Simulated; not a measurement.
Level of theory: DFT PBE, scalar-relativistic, plane waves, PAW. All cells share a 420 eV cutoff and Γ-centred k meshes spaced at most about 0.3 Å⁻¹ (about 0.25 or finer for metals, 2π included). Spin is collinear in cells that carry moments; the others ran without spin or lost their moments.

These are static total energies at zero pressure.

Two forms of TiAsSe3 were relaxed alike.

A. (no moments) Space group Pm-3m (No. 221), cubic, a = 4.914 Å. Around Ti lie 6 Se at 2.46 Å; As has 12 Se at 3.47 Å (long against covalent radii, as for large ions); around Se lie 2 Ti at 2.46 Å, 4 As at 3.47 Å and 8 Se at 3.47 Å.

B. (parallel moments up to 1.8 μB, with smaller opposite ones on Se) Space group Pm-3m (No. 221), cubic, a = 4.984 Å. Around Ti lie 12 Se at 3.52 Å; As has 6 Se at 2.49 Å; Se has 2 As at 2.49 Å, 4 Ti at 3.52 Å and 8 Se at 3.52 Å.

Problem. Which arrangement of the elements on these sites is preferred, and by what margin?

Solution. A is lower, by 0.38 eV/atom. The two share one framework of sites and differ in which element sits where. A has the cubic perovskite type, space group Pm-3m (No. 221), 23.7 Å³/atom and no gap on its mesh; B has the cubic perovskite type, space group Pm-3m (No. 221), 24.8 Å³/atom and no gap. Counting As or Se atoms around Ti (for each partner element, those within 1.25 times its shortest distance or 1.15 times the sum of covalent radii, where it is the nearest in units of that sum or under 1.3; the shortest distance is added where it exceeds 1.18 times the sum of covalent radii), A has Ti 6 and B has Ti 12 from 3.5 Å. Their magnetic states differ too. The denser one is the lower, and pressure would at first widen the difference. Both come from invented guesses. The lowest form computed isn't among them: it has space group R32 (No. 155), 26.9 Å³/atom and lies 95 meV/atom below the best shown.

Another magnetic order may lie lower. Cells relaxed within their symmetry can be saddle points.
